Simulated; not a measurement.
**Structure search for Ti3Te3Mo2**

Method: DFT PBE, scalar-relativistic, plane waves, PAW. Settings: cutoff 420 eV, Γ-centred meshes spaced at most about 0.3 Å⁻¹, and about 0.25 Å⁻¹ or finer for metals (2π included), Gaussian smearing. No spin polarisation.

The zero of energy is the elements' standard structures at the same level; no fitted shifts are applied.

All energies are static (0 K, no zero-point motion). Larger cells and other orderings weren't all tried, so the list isn't exhaustive. These runs have no spin–orbit coupling, which can matter for Te. The reference form of Te is held partly by dispersion forces, which this level lacks.

Invented guesses were relaxed alike, and ends that match in structure were merged. ΔE counts from the first row. Coordination counts Te atoms around Mo and Ti (those within 1.25 times the shortest such distance or 1.15 times the sum of covalent radii, 1.27 where that leaves under three; a plus sign parts nearer from farther groups; the shortest distance is added where it exceeds 1.18 times the sum of covalent radii; a slash parts the counts of unlike sites). The ends were matched against large subsets of the Crystallography Open Database and the Materials Project, so a missing match doesn't prove that a structure is unreported.

```tsv
#	reached from	type and space group	atoms	Å³/atom	coordination	ΔE (meV/atom)	gap on mesh (eV)	in databases
1	Ti3In3Rh2 type (P-62m)	P-62m (No. 189)	8	20.9	Ti 2+4, Mo 3	0	0.00	no match
2	Zr2Zn3Ga3 type (Pmmm)	Pmmm (No. 47)	8	18.4	Ti 4/8, Mo 6	50	0.00	no match
3	Cr3Si2Mo3 type (R32)	R32 (No. 155)	8	18.9	Ti 2+2+2, Mo 6	85	0.00	no match
4	Tb2In3Sn3 type (Pmmm)	Pmmm (No. 47)	8	18.4	Ti 6, Mo 6	110	0.00	no match
5	Mn3Fe3Ge2 type (P-6m2)	P-6m2 (No. 187)	8	20.6	Ti 4, Mo 6/6 from 3.7 Å	123	0.00	no match
```

The lowest: Space group P-62m (No. 189), hexagonal, a = 7.469 Å, c = 3.457 Å. Around Ti lie 2 Te at 2.79 Å, 4 Mo at 2.80 Å and 4 Te at 3.35 Å; around Te lie 2 Mo at 2.78 Å, 2 Ti at 2.79 Å, 4 Ti at 3.35 Å and 4 Te at 3.44–3.46 Å; around Mo lie 3 Te at 2.78 Å, 6 Ti at 2.80 Å and 2 Mo at 3.46 Å. Its energy over the elements is −0.07 eV/atom. A negative formation energy is needed for stability but isn't enough: competing phases decide. An observed structure of this formula, if there is one, may be missing.

```cif
data_structure
_symmetry_space_group_name_H-M 'P-62m'
_symmetry_Int_Tables_number 189
_cell_length_a 7.4686
_cell_length_b 7.4686
_cell_length_c 3.4575
_cell_angle_alpha 90.000
_cell_angle_beta 90.000
_cell_angle_gamma 120.000
_cell_volume 167.02
loop_
_atom_site_label
_atom_site_type_symbol
_atom_site_symmetry_multiplicity
_atom_site_Wyckoff_symbol
_atom_site_fract_x
_atom_site_fract_y
_atom_site_fract_z
_atom_site_occupancy
Ti1 Ti 3 g 0.44048 0.00000 0.50000 1
Te1 Te 3 f 0.73407 0.00000 0.00000 1
Mo1 Mo 2 c 0.33333 0.66667 0.00000 1
```

The second: Space group Pmmm (No. 47), orthorhombic, a = 3.501 Å, b = 4.515 Å, c = 9.331 Å. Around Ti on its first site lie 4 Mo at 2.84 Å, 4 Ti at 2.86 Å, 4 Te at 3.11 Å and 2 Ti at 3.50 Å; Ti on its second site is surrounded by 4 Te at 2.86 Å, 4 Te at 3.07 Å, 4 Mo at 3.32 Å and 2 Ti at 3.50 Å; Te on a site of symmetry mm2 has 2 Ti at 2.77 Å, 4 Mo at 2.86 Å, 4 Ti at 3.07–3.11 Å and 4 Te at 3.38–3.50 Å; Mo has 2 Ti at 2.84 Å, 6 Te at 2.86–3.00 Å, 4 Ti at 3.17–3.32 Å and 2 Mo at 3.50 Å; 2 more sites not described. Counting Te atoms around Mo and Ti, the first has Ti 2+4, Mo 3 and the second has Ti 4/8, Mo 6. Cells relaxed within their symmetry can be saddle points. Some types were kept out of the candidates beforehand, so the set may lack a known form.
